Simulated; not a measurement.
**Phases of CaF$_{2}$ at 61 GPa**

Structure types of CaF$_{2}$ are relaxed in primitive cells with their symmetry kept at 61 GPa, on PAW files; LAPW relaxes the small cells further and takes the PAW cell for the others (marked *). The enthalpy is E + pV at zero temperature, without zero-point motion. Only the types listed were tried, and differences under about 5 meV/atom are mesh noise. The real phase may be another.

All numbers are PBE results (scalar-relativistic) from the program, with Fermi–Dirac smearing of 0.05 eV, no spin polarisation. Methods: LAPW: all electrons, basis error target 0.5 meV/atom; PAW: frozen-core files, cutoff 420 eV.

k meshes: fluorite 12×12×12, Ni2In 10×10×7, rutile 7×7×10.

**Question.** Order the types by LAPW enthalpy, lowest first.
A. rutile
B. fluorite
C. Ni2In

**Answer.** C (0 meV/atom), B (260 meV/atom), A (874 meV/atom).

```tsv
start type	ends as	a, b, c (Å)	V (Å³/atom)	H − H(lowest), LAPW (meV/atom)	same, PAW
fluorite	fluorite, Fm-3m	4.896, 4.896, 4.896	9.78	259.8	259.5
Ni2In*	Ni2In, P6_3/mmc	3.616, 3.616, 4.606	8.70	0.0	0.0
rutile*	rutile, P4_2/mnm	4.349, 4.349, 3.446	10.86	874.4	873.6
```

**Question.** Split the lead of Ni2In over fluorite into energy and pV.

**Answer.** For fluorite less Ni2In: ΔE = -153.0 meV/atom, and p·ΔV = 61 GPa × +1.0843 Å³ × 6.242 meV/(GPa·Å³) = +412.8 meV/atom, together 259.8 meV/atom. Ni2In wins by its smaller volume, against the internal energy.

Time and hardware: 6 timed runs behind this (inputs of 3 to 6 atoms) took 2.7 to 50 s of wall time each (median 24 s), on 2 threads of Arm Neoverse V2. Launch command: `dft run input.yaml --threads 2 --pin off --max-ram 5120MiB --backend cpu --events-out ev --progress --plain --runs-dir out`. The hosts were shared, so the times are rough. The program was a development build.
